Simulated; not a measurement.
The elements of this relaxed trial crystal are hidden behind letters.

```
lattice vectors (Å)
   3.1763    0.0000    0.0000
   0.0000    3.1763    0.0000
   0.0000    0.0000    9.1150
fractional positions
X 0.0000 0.0000 0.0000
Z 0.5000 0.5000 0.1554
Z 0.5000 0.5000 0.8446
Z 0.0000 0.0000 0.3247
Z 0.5000 0.5000 0.5000
Z 0.0000 0.0000 0.6753
```

Level of theory: DFT PBE, scalar-relativistic, plane waves, PAW. Settings of the last relaxation (6-atom cell): 420 eV, 12×12×4 k points, Gaussian smearing of 0.10 eV, collinear spin.

| Property | Result |
| --- | --- |
| Space group | P4/mmm (No. 123) |
| Conventional cell | a = 3.176 Å, c = 9.115 Å |
| Volume per atom | 15.33 Å³ |
| Density | 17.66 g/cm³ |
| Formation energy | +0.13 eV/atom |
| Gap on the 12×12×4 mesh of the 6-atom cell | 0 eV (a metal) |
| Net moment per atom | 0.27 μB |

Energies are uncorrected and count from the elements' standard states at the same level.

Question: X is a d-block element of period 4 and Z is a d-block element of period 6. Which elements are they?

Answer: X = Co, Z = W, so the formula is CoW5. Density times volume gives a mean mass of 17.66 × 15.33/1.6605 = 163.0 u per atom, and this set has 163.0 u. Co has 8 W at 2.66 Å, 2 W at 2.96 Å and 4 Co at 3.18 Å; W on a site of symmetry 4mm has 4 Co at 2.66 Å, 5 W at 2.72–2.83 Å and 5 W at 3.14–3.18 Å; W on a second site of symmetry 4mm has 8 W at 2.72–2.76 Å, 1 Co at 2.96 Å and 5 W at 3.18–3.20 Å; 1 more site not described. Other sets within the hints have nearly the same mass, so mass alone doesn't settle it; this one was computed.

Spin–orbit coupling, which can matter for W, is left out. Another magnetic order may lie lower. A structure relaxed within its symmetry needn't be a true minimum.

Wall-clock times with 6 atoms in the input, where recorded: PBE single point, 65 s; PBE cell relaxation (2 runs), 4.1 to 13 min each. They ran on one thread of Intel Xeon at 2.5 GHz (Skylake/Cascade Lake). Launch command: `dft run input.yaml --threads 1 --pin off --max-ram 2560MiB --backend cpu --events-out ev --progress --plain --runs-dir out`. The times give a sense of scale, and aren't a controlled comparison. The hosts were shared, and the program was a development build.
